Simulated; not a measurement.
**Band structure of MoP**

```
Mo P
1.0
     0.00000    2.47578    2.47578
     2.47578    0.00000    2.47578
     2.47578    2.47578    0.00000
Mo P
1 1
Direct
  0.00000 0.00000 0.00000
  0.50000 0.50000 0.50000
```

Atoms are numbered in the order listed.

The structure comes from a relaxation in the same program, started in the rocksalt type, and has space group Fm-3m. Whether it is a known phase or the ground state wasn't checked.

Spin polarisation is left out, and whether a magnetic state lies lower isn't shown here.

Level of theory: DFT, PBE, all-electron LAPW, scalar-relativistic.

Numerical set-up: a Γ-centred 12×12×12 k mesh, Fermi–Dirac smearing of 0.05 eV, basis error target 0.25 meV/atom, no spin polarisation.

Points in fractions of the reciprocal vectors of this cell: Γ (0, 0, 0), X (0.5, 0, 0.5), U (0.625, 0.25, 0.625), K (0.375, 0.375, 0.75), L (0.5, 0.5, 0.5), W (0.5, 0.25, 0.75). The path joins them by straight lines in the order Γ–X–U–K–Γ–L–W–X; legs that retrace an earlier one aren't tabulated. Energies are in eV from the Fermi level.

(1) Is there a gap?

(2) List the levels between -5 and -0.5 eV at the symmetry points.

Answers

(1) none: with an odd electron count and no spin polarisation the bands can't all be full, a metal in this set-up (spin order or a larger cell could open a gap).

(2) 
Γ: -2.34 (×3), -1.91 (×2)
X: -4.24, -2.21 (×2), -0.86
U: -4.04, -1.46
K: -4.04, -1.46
L: none in this range
W: none in this range

The run behind this (2 atoms in its input) needed 15 s on one thread (processor not recorded). Launch command: `dft run input.yaml --threads 1 --pin off --max-ram 2048MiB --backend cpu --events-out ev --progress --plain --runs-dir out`. The program was a development build.
